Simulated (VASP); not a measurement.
# MgO: G0W0 on PBE, by volume over the given one and cell

MgO, Fm-3m (no. 225), 2 atoms in the cell. PBE, GW; PAW potentials Mg_GW, O_GW (PBE set).

| Volume over the given one | Cell | Quasiparticle gap on the mesh (eV) | Gap of the starting point on the mesh (eV) | Quasiparticle gap at the zone centre (eV) | Starting gap at the zone centre (eV) | Correction of the gap between the band edges on the mesh (eV) | Time (s) |
|---|---|---|---|---|---|---|---|
| 0.94 | scale = 0.94 | 8.31 | 5.48 | 8.31 | 5.48 | 2.83 | 21 |
| 0.97 | scale = 0.97 | 7.89 | 5.15 | 7.89 | 5.15 | 2.74 | 16 |
| 1 | as given | ? | ? | ? | ? | ? | 16 |
| 1.03 | scale = 1.03 | 7.13 | 4.56 | 7.13 | 4.56 | 2.57 | 17 |

What would be expected in the open row?

Answer: Quasiparticle gap on the mesh (eV): 7.51, Gap of the starting point on the mesh (eV): 4.84, Quasiparticle gap at the zone centre (eV): 7.51, Starting gap at the zone centre (eV): 4.84, Correction of the gap between the band edges on the mesh (eV): 2.67.

Limits: the gaps are those between levels on the mesh, so a band edge that lies off it isn't seen.

## Input of the first row

INCAR.step1:
```
SYSTEM = MgO
ALGO = Normal
EDIFF = 1E-8
ENCUT = 500
GGA = PE
ISMEAR = 0
KPAR = 4
LASPH = .True.
LCHARG = .False.
LREAL = .False.
LWAVE = .True.
NELM = 150
PREC = Accurate
SIGMA = 0.05
```

INCAR.step2, as INCAR.step1 but for:
```
- ALGO = Normal
- NELM = 150
+ ALGO = Exact
+ ISTART = 1
+ LOPTICS = .True.
+ NBANDS = 112
+ NELM = 1
```

INCAR.step3:
```
SYSTEM = MgO
ALGO = EVGW0
ENCUT = 500
ENCUTGW = 200
GGA = PE
ISMEAR = 0
ISTART = 1
KPAR = 4
LASPH = .True.
LCHARG = .False.
LREAL = .False.
LWAVE = .False.
NBANDS = 112
NBANDSGW = 8
NELMGW = 1
NOMEGA = 96
OMEGAMAX = 20
PREC = Accurate
PRECFOCK = Fast
SIGMA = 0.05
```

KPOINTS:
```
k-points
0
Gamma
  4 4 4
```

POSCAR:
```
MgO
1.0
    0.0000000000      2.0541934342      2.0541934342
    2.0541934342      0.0000000000      2.0541934342
    2.0541934342      2.0541934342      0.0000000000
Mg O
1 1
Direct
    0.0000000000      0.0000000000      0.0000000000
    0.5000000000      0.5000000000      0.5000000000
```

Commands (each step's output is kept before the next begins):
```
cat potpaw_PBE.64/Mg_GW/POTCAR potpaw_PBE.64/O_GW/POTCAR > POTCAR
cp INCAR.step1 INCAR
mpirun -np 4 vasp_std > vasp.out
cp INCAR.step2 INCAR
mpirun -np 4 vasp_std > vasp.out
cp INCAR.step3 INCAR
mpirun -np 4 vasp_std > vasp.out
```

VASP 6.6.1 took 21 s on 4 cores (Intel Xeon Platinum 8259CL @ 2.50GHz (Skylake/Cascade Lake)), a shared host.
